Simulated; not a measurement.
Structure: Sr2ZrGeO6 on the sites of the cubic perovskite structure (relaxed group P4/mmm), at its r2SCAN minimum. Space group P4/mmm (No. 123), tetragonal; a = 4.036 Å, c = 7.815 Å in the conventional setting, 12.73 Å³ an atom. Around Sr lie 12 O at 2.71–2.91 Å; around Ge lie 6 O at 1.81–2.02 Å; around O lie 2 Ge at 2.02 Å and 4 Sr at 2.71 Å; around O lie 1 Ge at 1.81 Å and 1 Zr at 2.10 Å and 4 Sr at 2.85 Å; around Zr lie 6 O at 2.02–2.10 Å; around O lie 2 Zr at 2.02 Å and 4 Sr at 2.91 Å.

```cif
data_structure
_symmetry_space_group_name_H-M 'P4/mmm'
_symmetry_Int_Tables_number 123
_cell_length_a 4.0365
_cell_length_b 4.0365
_cell_length_c 7.8153
_cell_angle_alpha 90.000
_cell_angle_beta 90.000
_cell_angle_gamma 90.000
_cell_volume 127.34
loop_
_atom_site_label
_atom_site_type_symbol
_atom_site_symmetry_multiplicity
_atom_site_Wyckoff_symbol
_atom_site_fract_x
_atom_site_fract_y
_atom_site_fract_z
_atom_site_occupancy
Sr1 Sr 2 g 0.00000 0.00000 0.76841 1
Ge1 Ge 1 c 0.50000 0.50000 0.00000 1
O1 O 2 f 0.00000 0.50000 0.00000 1
O2 O 2 h 0.50000 0.50000 0.76855 1
Zr1 Zr 1 d 0.50000 0.50000 0.50000 1
O3 O 2 e 0.00000 0.50000 0.50000 1
```

4 runs of the program on this cell differ in the functional (and in the settings that go with it). Levels are in eV from each run's valence top; v1 is the last filled band, c1 the first empty one.

Run A, mean stress 0.0 GPa (compression positive):
```tsv
point	v4	v3	v2	v1	c1	c2
Γ	-0.82	-0.81	-0.40	-0.40	2.88	4.06
X	-1.47	-1.01	-0.58	-0.05	5.01	5.65
M	-0.13	-0.03	0.00	0.00	6.54	6.54
```

Run B, mean stress -1.1 GPa (compression positive):
```tsv
point	v4	v3	v2	v1	c1	c2
Γ	-0.81	-0.81	-0.44	-0.44	4.68	5.86
X	-1.56	-1.08	-0.66	-0.06	6.91	7.62
M	-0.11	-0.01	0.00	0.00	8.31	8.31
```

Run C, mean stress -1.1 GPa (compression positive):
```tsv
point	v4	v3	v2	v1	c1	c2
Γ	-0.82	-0.82	-0.45	-0.45	3.94	5.10
X	-1.55	-1.08	-0.66	-0.05	6.13	6.86
M	-0.11	-0.01	0.00	0.00	7.55	7.55
```

Run D, mean stress +4.5 GPa (compression positive):
```tsv
point	v4	v3	v2	v1	c1	c2
Γ	-0.82	-0.81	-0.37	-0.37	2.28	3.52
X	-1.46	-1.00	-0.54	-0.05	4.48	4.96
M	-0.13	-0.03	0.00	0.00	5.83	5.83
```

**Question.** Match the runs to PBE, r2SCAN, HSE06, PBE0.

**Answer.** A is r2SCAN, B is PBE0, C is HSE06, D is PBE. In order of the gap: PBE 2.28, r2SCAN 2.88, HSE06 3.94, PBE0 4.68 eV. The stress vanishes for r2SCAN, which relaxed the cell.

All values are calculated for a non-magnetic cell, which may be hypothetical.

Spin-orbit coupling is left out.

The stress of a hybrid is loosely converged in these runs.

The meshes of the hybrids are coarse, so their gaps aren't converged to the digits shown.

Wall times with 10 atoms in the input: PBE band structure, 7.2 s; r2SCAN single point, 8.5 s; PBE relaxation, 31 s; r2SCAN relaxation, 36 s; PBE0 single point, 51 s; HSE06 single point, 69 s. They ran on 4 threads of AMD EPYC 7R43 (Zen 3). Launch command: `dft run input.yaml --threads 4 --pin off --max-ram 6451MiB --backend cpu --events-out ev --progress --plain --runs-dir out`. The times give a sense of scale, and aren't a controlled comparison. The hosts were shared, and the program was a development build.
